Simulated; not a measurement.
**Relaxing rhodium (beta-Sn type)**

These are results of DFT, RPBE, plane waves (420 eV) with PAW, scalar-relativistic, not measurements. The PAW files were generated under PBE, with cores re-solved for the functional.

k-point mesh 14×14×9, Fermi-Dirac smearing 0.1 eV, no spin polarisation. Cell and atoms relax.

Starting structure:

```yaml
crystal:
  lattice:
    - [-2.3646850272, 2.3646850272, 1.2911180249]
    - [2.3646850272, -2.3646850272, 1.2911180249]
    - [2.3646850272, 2.3646850272, -1.2911180249]
  atoms:
    - { symbol: Rh, position: [0.0, 0.0, 0.0] }
    - { symbol: Rh, position: [0.75, 0.25, 0.5] }
hamiltonian:
  xc: rpbe
  pseudopotentials:
    kind: paw
    paw:
      Rh: "pseudopotentials/Rh.paw"
basis:
  ecutwfc: 420
  fft_grid_basis: typed
kpoints:
  mp_grid: { grid: [14, 14, 9], shift: [0, 0, 0] }
magnetization:
  spin_polarized: false
scf:
  occupations: { method: fermi_dirac, width: 0.1 }
relax:
  max_steps: 60
  f_tol: 0.01
  cell: {}
```

The pressure at the start is 23.6 GPa. By how much does the volume change?

From 14.44 to 15.13 Å³ per atom, 4.8 %. The final cell has a = 2.706 Å, b = 8.192 Å, c = 2.730 Å.

The cell has left the beta-Sn structure type; it ends in Cmcm.

How much energy does the relaxation gain?

424.9 meV per atom.

The k-point mesh keeps fewer symmetry operations than the starting structure has, so the cell can leave it.

Time and hardware: the RPBE relaxation behind this (2 atoms in its input) took 9 min (wall time) on 2 threads (processor not recorded). The program was a development build.
